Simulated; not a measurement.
# SrTe: energy above given cell and pressure against volume ratio

All results are calculated. Plane-wave density functional theory, PAW datasets, Gaussian smearing 0.05 eV: equation of state, the given cell scaled in volume with shape and atoms relaxed at each volume.

The cell before it is scaled or strained (space group Pm-3m, No. 221):
```
CELL_PARAMETERS angstrom
4.01480 0.00000 0.00000
0.00000 4.01480 0.00000
0.00000 0.00000 4.01480
ATOMIC_POSITIONS crystal
Sr 0.00000 0.00000 0.00000
Te 0.50000 0.50000 0.50000
```

Settings of every row: paw set soft_2; functional PBEsol; spin treatment none; moment partition spheres; spin axis none; wave cutoff 420 eV; k mesh 8x8x8; symmetry use detected.

Atom hubbard u: 0 on all atoms.

Limits: no spin-orbit coupling, which can matter with elements this heavy; the cell comes from a prototype or a list of computed structures and needn't be the stable phase.

| row | volume ratio | V (Å³/atom) | energy above given cell (meV per atom) | pressure (GPa) |
| --- | --- | --- | --- | --- |
| 1 | 0.96 | 31.063 | 6.82 | 1.753 |
| 2 | 0.98 | 31.71 | ? | ? |
| 3 | 1 | 32.357 | 0 | -0.002 |
| 4 | 1.02 | 33.004 | 1.54 | -0.75 |
| 5 | 1.04 | 33.651 | 5.95 | -1.423 |

Question: what energy above given cell and pressure should row 2 give?

Worked fit of energy above given cell. Take u = (V_r/V)^(2/3) − 1 with V_r = 32.68 Å³ an atom, which is twice the finite (Eulerian) strain; such expansions in the strain, on which the Birch-Murnaghan equation of state is built, carry the rest volume and the bulk modulus. The shown rows have u = 0.03441, 0.00664, -0.00656, -0.01933. Least squares give energy above given cell = 0.39 − 117.01 × u + 8831 × u² meV per atom; a straight line predicts inner rows, each left out in turn, worse (root mean square 3.9 against 0.0057 meV per atom). All shown rows lie on it to the printed digit. Its lowest point lies at u = 0.0066, or V = 32.36 Å³ an atom, and the curvature there gives the bulk modulus with shape and atoms relaxed, B = (4/9)(1 + u)² E″(u)/V = 39.4 GPa. The withheld row has u = 0.02029, so the fit gives 0.39 − 117.01 × (0.02029) + 8831 × (0.02029)² = 1.65 meV per atom.

The calculation gave 1.64 meV per atom. The fit lies 0.01 meV per atom (0.15 % of the column's range) above it, one unit of the last digit.

Worked fit of pressure. Take u = (V_r/V)^(2/3) − 1 with V_r = 32.68 Å³ an atom, which is twice the finite (Eulerian) strain; such expansions in the strain, on which the Birch-Murnaghan equation of state is built, carry the rest volume and the bulk modulus. The shown rows have u = 0.03441, 0.00664, -0.00656, -0.01933. Least squares give pressure = −0.3852 + 56.721 × u + 157.4 × u² GPa; a straight line predicts inner rows, each left out in turn, worse (root mean square 0.07 against 0.001 GPa). The rows lie off it by 0.000, 0.000, 0.001, 0.000. The pressure vanishes at u = 0.0067, or V = 32.36 Å³ an atom, and there the bulk modulus with shape and atoms relaxed is B = −V dP/dV = (2/3)(1 + u) dP/du = 39.5 GPa. The withheld row has u = 0.02029, so the fit gives −0.3852 + 56.721 × (0.02029) + 157.4 × (0.02029)² = 0.830 GPa.

The calculation gave 0.829 GPa. The fit lies 0.001 GPa (0.031 % of the column's range) above it, one unit of the last digit.

Cost: 5 of the runs behind this (PBEsol single point; inputs of 2 atoms) took 1.6 to 4.9 s of wall time each (median 1.8 s), on 4 threads (processor not recorded). The program was a development build.
